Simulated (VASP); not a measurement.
Set up this calculation in VASP 6.6.1, as the native input.

* Task: relaxation of the atoms
* Functional: RPBE
* Potentials or basis: VASP PAW PBE potentials, release 64 (H)
* Cutoff: 520 eV
* k mesh: 1 × 1 × 1
* Occupations: gaussian, width 0.02 eV
* Spin: no spin polarisation
* Further INCAR settings: ALGO = Fast; EDIFF = 1e-07; ISYM = 0; IBRION = 2; EDIFFG = -0.005; NSW = 90

The structure of H2 lies in POSCAR:

```
H
1.0
   10.0000000000      0.0000000000      0.0000000000
    0.0000000000     10.5000000000      0.0000000000
    0.0000000000      0.0000000000     11.0000000000
H
2
Direct
    0.5000000000      0.5000000000      0.4663636400
    0.5000000000      0.5000000000      0.5336363600
```

The input as run:

INCAR

```
  ALGO = Fast
  EDIFF = 1E-7
  EDIFFG = -0.005
  ENCUT = 520
  GGA = RP
  IBRION = 2
  ISIF = 2
  ISMEAR = 0
  ISYM = 0
  LASPH = T
  LCHARG = F
  LREAL = F
  LWAVE = F
  NELM = 60
  NSW = 90
  PREC = Accurate
  SIGMA = 0.02
```

KPOINTS

```
k-points
0
Gamma
  1 1 1
```

Potentials or basis: VASP PAW PBE potentials, release 64 (H).

Run with:

```bash
$ cat potpaw_PBE.64/H/POTCAR > POTCAR
$ mpirun -np 1 vasp_std > vasp.out
```

It gave:

```json
{
 "Energy gained by relaxing": "0.4 meV/atom",
 "Ionic steps": "3",
 "Gap between the frontier levels": "10.21 eV"
}
```

It took 97 s on 1 thread of Intel(R) Xeon(R) 6975P-C (Granite Rapids), on a shared host, peak memory 0.96 GiB.
